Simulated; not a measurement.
# A plane-wave run on In2HgSe4

input.yaml

```yaml
crystal:
  lattice:
    - [0.0, 5.930178, 0.0]
    - [5.930178, 0.0, 0.0]
    - [2.965089, 2.965089, -5.92922]
  atoms:
    - { symbol: In, position: [0.75, 0.25, 0.5] }
    - { symbol: Hg, position: [0.0, 0.0, 0.0] }
    - { symbol: Se, position: [0.365, 0.405, 0.73] }
    - { symbol: Se, position: [0.595, 0.095, 0.27] }
    - { symbol: Se, position: [0.905, 0.865, 0.73] }
    - { symbol: Se, position: [0.135, 0.635, 0.27] }
    - { symbol: In, position: [0.5, 0.5, 0.0] }
  symmetry: { tolerance: 0.0003 }
kpoints:
  mp_grid: { grid: [7, 7, 7], shift: [0, 0, 0] }
  band_path:
    path:
      - [0.0, 0.0, 0.0]
      - [0.5, -0.5, 0.0]
      - [0.5, -0.5, 0.25]
      - [0.0, -0.5, 0.0]
      - [0.0, 0.0, 0.0]
      - [0.0, 0.0, 0.5]
      - [0.0, -0.3749596, 0.3125202]
      - [0.0, -0.6250404, -0.3125202]
      - [0.0, 0.0, 0.0]
      - [0.5, -0.5, 0.0]
      - [0.3749596, -0.6250404, -0.1250404]
    npoints: 6
magnetization:
  spin_polarized: false
scf:
  occupations: { method: fermi_dirac }
  lower_state_search: "off"
  max_iter: 200
hamiltonian:
  pseudopotentials: { kind: paw }
  xc: pbe
basis:
  ecutwfc: 420
  fft_grid_basis: typed
output:
  forces: true
  stress: true
  eigenvalues: true
  bader: true
  populations: true
  elf: true
  write_potential: true
  volumetric_format: npy
  dos:
    e_range: [-12, 8]
    de: 0.05
    projected: { site_lists: { Hg: [Hg], In: [In], Se: [Se] } }
checkpoint:
  read: saved_state
```

The run starts from an earlier solution of this cell. 

Parts of the output:

```
SCF iter   1: F=—  Δρ=4.36e-4  dr2=4.65e-4
SCF iter   2: F=—  Δρ=2.62e-4  dr2=1.67e-4
SCF iter   3: F=—  Δρ=5.27e-5  dr2=8.44e-6
SCF iter   4: F=—  Δρ=1.78e-5  dr2=8.69e-7
SCF iter   5: F=-46888.6622 eV  Δρ=5.43e-6  dr2=7.58e-8
Free energy (F): -46888.6622 eV
Harris-Foulkes:  -46888.6622 eV  (|F-HF|=2.23e-7)
Internal energy: -46888.6609 eV  (E = F + TS)
E sigma→0 (E₀):  -46888.6615 eV
Entropy (-TS):   -0.0013 eV (-0.184 meV/atom)
Fermi energy:    7.0357 eV
--- Per-component energies (eV) ---
  E_band       = -2249.4792
  E_kinetic    = 1560.5950
  E_local      = -16709.3175  (includes V_loc(G=0)·N_el)
  E_nonlocal   = -1573.8325
  E_hartree    = 7749.3681
  E_xc         = -1065.3126
  E_vxc        = -850.2448  (∫ρ·V_xc dr)
  E_paw        = -25901.8677  (= ΣΔE_a)
  E_vpaw       = -175.4243  (= ΣTr[D̂ρ^β])
  E_aug_tail   = -0.0014  (compensation charges beyond the density's cutoff)
  E_ewald      = -10948.2923
  E_smearing   = -0.0013  (= −TS)
--- Forces (eV/Å), atoms counted from 1 ---
  atom   1  In     0.0000     0.0000     0.0000
  atom   2  Hg     0.0000     0.0000     0.0000
  atom   3  Se     0.2586     0.2258     0.2268
  atom   4  Se     0.2258    -0.2586    -0.2268
  atom   5  Se    -0.2586    -0.2258     0.2268
  atom   6  Se    -0.2258     0.2586    -0.2268
  atom   7  In     0.0000     0.0000     0.0000
--- Stress (GPa, compression-positive) ---
        1.0895       0.0000       0.0000
        0.0000       1.0895       0.0000
        0.0000       0.0000       1.0905
  P = ⅓ Tr σ = 1.0898 GPa (10.898 kbar)
```

Total energies depend on the potentials used, so only differences within one code and one set of settings carry meaning.

Origin: a known structure type with other elements, at an estimated volume, so it need not be a known compound.

Cost: the run behind this (7 atoms in its input) took 3 min of wall time on one thread (processor not recorded). The program was a development build.
